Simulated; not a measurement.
**Calculated with an electronic-structure code: Zr₂Au, settings compared**

Input:

```yaml
crystal:
  lattice:
    - [0.0, 3.129902, 0.0]
    - [3.129902, 0.0, 0.0]
    - [1.564951, 1.564951, -5.621452]
  atoms:
    - { symbol: Zr, position: [0.34, 0.34, 0.32] }
    - { symbol: Zr, position: [0.66, 0.66, 0.68] }
    - { symbol: Au, position: [0.0, 0.0, 0.0] }
  symmetry: { tolerance: 0.0003 }
kpoints:
  mp_grid: { grid: [6, 6, 6], shift: [0, 0, 0] }
magnetization:
  spin_polarized: false
scf:
  occupations: { method: fermi_dirac }
hamiltonian:
  pseudopotentials: { kind: paw }
  xc: pbe
basis:
  ecutwfc: 420
output:
  forces: true
  stress: true
  eigenvalues: true
relax:
  max_steps: 40
  cell: {}
```

Run with:

```bash
dft run input.yaml --threads 1 --pin off --max-ram 2560MiB --backend cpu --events-out ev --progress --plain --runs-dir out
```

Origin of the cell: a known structure type with other elements, at an estimated volume, so it need not be a known compound.

The smearing width isn't typed, so it takes its default of 0.1 eV.

Output of this run (shortened):

```
SCF iter   1: F=—  HF=-21517.722737 eV  Δρ=5.77e-3  dr2=1.02e-2
SCF iter   2: F=—  HF=-21517.724549 eV  Δρ=3.46e-3  dr2=3.84e-3
SCF iter   3: F=—  HF=-21517.725119 eV  Δρ=4.32e-4  dr2=7.96e-5
SCF iter   4: F=—  HF=-21517.725113 eV  Δρ=1.32e-4  dr2=8.60e-6
SCF iter   5: F=—  HF=-21517.725113 eV  Δρ=3.08e-5  dr2=3.53e-7
SCF iter   6: F=-21517.725113 eV  HF=-21517.725113 eV  Δρ=6.01e-6  dr2=1.84e-8
relax step   1: F+E_penalty+E_count = -21517.725113 eV  Δ(F+E_penalty+E_count) = +0.000e0 eV  max|allowed force component| = 2.136e-1 eV/Å  Δτ_max = 0.0000 Å  P = +24.580 GPa  Ω = 55.069 Å³ […]
relax step   2: F+E_penalty+E_count = -21518.320719 eV  Δ(F+E_penalty+E_count) = -5.956e-1 eV  max|allowed force component| = 5.514e-2 eV/Å  Δτ_max = 0.0024 Å  P = +1.018 GPa  Ω = 63.412 Å³ […]
relax step   3: F+E_penalty+E_count = -21518.322460 eV  Δ(F+E_penalty+E_count) = -1.742e-3 eV  max|allowed force component| = 1.335e-2 eV/Å  Δτ_max = 0.0026 Å  P = +0.217 GPa  Ω = 63.829 Å³ […]
relax step   4: F+E_penalty+E_count = -21518.322551 eV  Δ(F+E_penalty+E_count) = -9.062e-5 eV  max|allowed force component| = 7.290e-4 eV/Å  Δτ_max = 0.0009 Å  P = -0.005 GPa  Ω = 63.948 Å³ […]
relax step   5: F+E_penalty+E_count = -21518.322560 eV  Δ(F+E_penalty+E_count) = -9.219e-6 eV  max|allowed force component| = 1.633e-3 eV/Å  Δτ_max = 0.0000 Å  P = -0.016 GPa  Ω = 63.955 Å³ […]
relax step   6: F+E_penalty+E_count = -21518.324882 eV  Δ(F+E_penalty+E_count) = -2.322e-3 eV  max|allowed force component| = 1.875e-3 eV/Å  Δτ_max = 0.0000 Å  P = -0.002 GPa  Ω = 63.955 Å³  stress off target by 3.15e-2 GPa […]
SCF 6 converged in 6 iterations: F = -21518.324882 eV  dr2 = 6.30e-12
basis re-selected at this cell: Δ(F+E_penalty+E_count) = -2.322e-3 eV, ΔP = +0.014 GPa vs the last step (what re-selecting the basis moved, of the pressure what is left beyond the Pulay corre […]
SCF converged after 6 iterations
Free energy (F): -21518.324882 eV
Harris-Foulkes:  -21518.324882 eV  (|F-HF|=3.64e-12)
Internal energy: -21518.262541 eV  (E = F + TS)
E sigma→0 (E₀):  -21518.293712 eV
Entropy (-TS):   -0.062341 eV (-20.780 meV/atom)
Fermi energy:    15.856259 eV
--- Per-component energies (eV) ---
  E_band       = -465.239531
  E_kinetic    = 1268.620626
  E_local      = -3548.842162  (includes V_loc(G=0)·N_el)
  E_nonlocal   = 230.722609
  E_hartree    = 1381.362909
  E_xc         = -552.051134
  E_vxc        = -658.004901  (∫ρ·V_xc dr)
  E_paw        = -15613.064718  (= ΣΔE_a)
  E_vpaw       = -520.462969  (= ΣTr[D̂ρ^β])
  E_aug_tail   = 0.001464  (compensation charges beyond the density's cutoff)
  E_ewald      = -4685.012135
  E_smearing   = -0.062341  (= −TS)
  Σ components = -21518.324882   (vs F -21518.324882, Δ=0.00e0)
--- Forces (eV/Å), atoms counted from 1 ---
  atom   1  Zr     0.000000    -0.000000     0.001875
  atom   2  Zr    -0.000000     0.000000    -0.001875
  atom   3  Au    -0.000000    -0.000000     0.000000
  max |Σ_I F_I| component: 0.0 eV/Å
--- Stress (GPa, compression-positive) ---
        0.012685      -0.000000      -0.000000
       -0.000000       0.012685       0.000000
       -0.000000       0.000000      -0.031530
  P = ⅓ Tr σ = -0.0021 GPa (-0.021 kbar)
--- Relaxed structure (5 steps of the walk, 5 accepted, 1 SCFs on fresh bases) ---
  F+E_penalty+E_count = -21518.324882 eV   max|allowed force component| = 1.875e-3 eV/Å   (the final SCF, on the basis selected at the relaxed cell)
  cell:  # Å, volume = 63.9552 Å³
    - [0.0, 3.292238, 0.0]
    - [3.292238, 0.0, 0.0]
    - [1.646119, 1.646119, -5.900561]
  atoms:
    - { symbol: Zr, position: [0.339473, 0.339473, 0.321053] }
    - { symbol: Zr, position: [0.660527, 0.660527, 0.678947] }
    - { symbol: Au, position: [0.0, 0.0, 0.0] }
```

The same input was run again with these changes:

1. `kpoints.mp_grid.grid` [6, 6, 6] → [8, 8, 8]
2. `scf.occupations.method` fermi_dirac → cold; `scf.occupations.width` default → 0.1
3. `hamiltonian.hubbard` default → { sites: [{ species: Zr, l: d, u_eff: 5.0 }], double_counting: amf }
4. `relax.f_tol` default → 1.0e-09; `relax.max_steps` 40 → 30; `scf.max_iter` default → 100

| run | end | SCF iterations | volume (Å³/atom) | max force component (eV/Å) | gap on mesh (eV) | moment (μB) | ΔE(σ→0) (meV/atom) |
| --- | --- | --- | --- | --- | --- | --- | --- |
| base | converged | 36 | 21.32 | 0.002 | none | – | 0 |
| 1 | converged | 35 | 21.32 | 0.001 | none | – | 0.86 |
| 2 | converged | 40 | 21.32 | 0.000 | none | – | 0.31 |
| 3 | converged | 62 | 21.36 | 0.000 | none | – | – |
| 4 | relaxation steps ran out | 104 | – | – | – | – | – |

Energies are compared only where functional, datasets, charge and starting cell are the same.

Caveats of the base run: no moments, though an odd count or open d shells may carry them; no spin-orbit coupling, though heavy elements are present; the k mesh is coarse if the cell is a metal; the relaxation held the start's symmetry, so the end may be a saddle point.

The base run ran for 13 s on 1 thread of Arm Neoverse V2 (shared host), peak memory 0.36 GiB, from the program's own first density.
